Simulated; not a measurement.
Rb₂HfCl₆: relaxed-ion elastic tensor

Method: DFT PBE, scalar-relativistic, plane waves, PAW. Cutoff 420 eV, 4×4×4 k-points (Γ-centred), fixed occupations. No spin polarisation.

The cell, relaxed at this level:
```
Rb Hf Cl
1.0
     0.00000    5.22374    5.22374
     5.22374    0.00000    5.22374
     5.22374    5.22374    0.00000
Rb Hf Cl
2 1 6
Direct
  0.25000 0.25000 0.25000
  0.75000 0.75000 0.75000
  0.00000 0.00000 0.00000
  0.76388 0.23612 0.23612
  0.23612 0.76388 0.23612
  0.23612 0.23612 0.76388
  0.23612 0.76388 0.76388
  0.76388 0.23612 0.76388
  0.76388 0.76388 0.23612
```

The cell was found from a structure generator's guess, not taken from experiment. Spin–orbit coupling is left out, which matters for heavy elements.

(1) Give the relaxed-ion elastic constants (GPa, Voigt order xx yy zz yz xz xy, on the Cartesian axes of the cell above).

(2) Is the crystal stable against homogeneous strain?

(3) And the moduli of a polycrystal (Hill averages)?

Answers

(1)
C11 = 15.0, C12 = 7.0, C13 = 7.0, C22 = 15.0, C23 = 7.0, C33 = 15.0, C44 = 5.7, C55 = 5.7, C66 = 5.7 GPa; the others vanish.

(2) Yes: the least eigenvalue of the tensor is 5.7 GPa.

(3) B = 10 GPa, G = 5 GPa, E = 13 GPa, ν = 0.28.

The PBE elastic-constant run behind this (9 atoms in its input) took 4.4 min of wall time on one thread of Intel Xeon Platinum 8488C (Sapphire Rapids), with a peak memory of 0.73 GiB. The command was `dft run input.yaml --threads 1 --pin off --max-ram 2560MiB --backend cpu --events-out ev --progress --plain --runs-dir out`. The host was shared with other jobs. The program was a development build.
